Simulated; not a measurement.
## Ba3As2 (P-3m1) at 3 levels of theory

One geometry, relaxed with PBE; plane waves with PAW potentials, scalar-relativistic unless the row names spin-orbit coupling. No spin polarisation but for the spin–orbit row. Gaps are the least over mesh and band path; pressure is positive in compression.

```cif
data_structure
_symmetry_space_group_name_H-M 'P-3m1'
_symmetry_Int_Tables_number 164
_cell_length_a 5.5875
_cell_length_b 5.5875
_cell_length_c 7.1204
_cell_angle_alpha 90.000
_cell_angle_beta 90.000
_cell_angle_gamma 120.000
_cell_volume 192.52
loop_
_atom_site_label
_atom_site_type_symbol
_atom_site_symmetry_multiplicity
_atom_site_Wyckoff_symbol
_atom_site_fract_x
_atom_site_fract_y
_atom_site_fract_z
_atom_site_occupancy
Ba1 Ba 2 d 0.66667 0.33333 0.80612 1
Ba2 Ba 1 b 0.00000 0.00000 0.50000 1
As1 As 2 d 0.33333 0.66667 0.71556 1
```

```tsv
level	cutoff (eV)	k mesh	gap (eV)	pressure (GPa)
PBE	420	6×6×6	0.41	0.0
```

Q: What comes out on the same cell with r2SCAN, PBE with spin-orbit coupling?

A:
| level | cutoff (eV) | k mesh | gap (eV) | pressure (GPa) |
| --- | --- | --- | --- | --- |
| r2SCAN | 500 | 6×6×6 | 0.63 | -0.2 |
| PBE with spin-orbit coupling | 420 | 6×6×6 | 0.41 | 0.0 |

Spin-orbit coupling matters for the bands of heavy elements and enters only rows that name it.

The structure comes from a generated guess; another structure or a mixture of phases may lie lower.

Wall time of the runs with 5 atoms in the input, where recorded: PBE single point, 1.8 min; PBE cell relaxation (2 runs), 39 s to 3.1 min each; r2SCAN single point, 2.5 min; PBE single point with spin-orbit coupling, 5 min. They ran on one thread of Intel Xeon Platinum 8259CL (Skylake/Cascade Lake). This isn't a like-for-like benchmark. The hosts were shared, so the times are rough. The program was a development build.
